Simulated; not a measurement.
**SiB₂ polymorphs, one row open**

Theory: DFT PBE, scalar-relativistic, plane waves, PAW. Settings: cutoff 420 eV, Γ-centred meshes spaced at most about 0.3 Å⁻¹, and about 0.25 Å⁻¹ or finer for metals (2π included), Gaussian smearing. No spin polarisation.

All energies are static (0 K, no zero-point motion). Rows are sorted by volume; energies count from the lowest form computed. Coordination counts B atoms around Si (those within 1.25 times the shortest such distance or 1.15 times the sum of covalent radii; a plus sign parts nearer from farther groups; the shortest distance is added where it is long for a bond; a slash parts the counts of unlike sites). The table shows 6 of 16 forms computed.

```tsv
row	form	source	atoms	coordination	V (Å³/atom)	gap on mesh (eV)	ΔE (meV/atom)
1	P-3m1	invented	3	Si 6+6	8.5	0	?
2	Pmmn	invented	6	Si 8	8.8	0	57
3	C2/m	invented	6	Si 1+5	9.3	0	38
4	P4/mmm	invented	3	Si 8 from 2.3 Å	10.0	0	278
5	R3m	invented	15	Si 3/4	10.7	0	0
6	Cmmm	invented	6	Si 4	12.0	0	380
```

The cell of row 1:

```
CELL_PARAMETERS angstrom
2.90985 0.00000 0.00000
-1.45493 2.52001 0.00000
0.00000 0.00000 3.49336
ATOMIC_POSITIONS crystal
Si 0.00000 0.00000 0.00000
B 0.33333 0.66667 0.57652
B 0.66667 0.33333 0.42348
```

Question: How far above the lowest form does the open row lie?

Answer: 48 meV/atom, which puts it above row 3 and below row 2. Counting B atoms around Si, row 1 has Si 6+6 and the lowest form (row 5) has Si 3/4. Row 1 holds B–B nets (shortest 1.76 Å); the lowest form (row 5) holds B–B units of three or more atoms (shortest 1.67 Å).

An observed structure of this formula, if there is one, may be missing.

For metals, differences of a few meV/atom aren't resolved. Cells relaxed within their symmetry can be saddle points. Some types were kept out of the candidates beforehand, so the set may lack a known form.
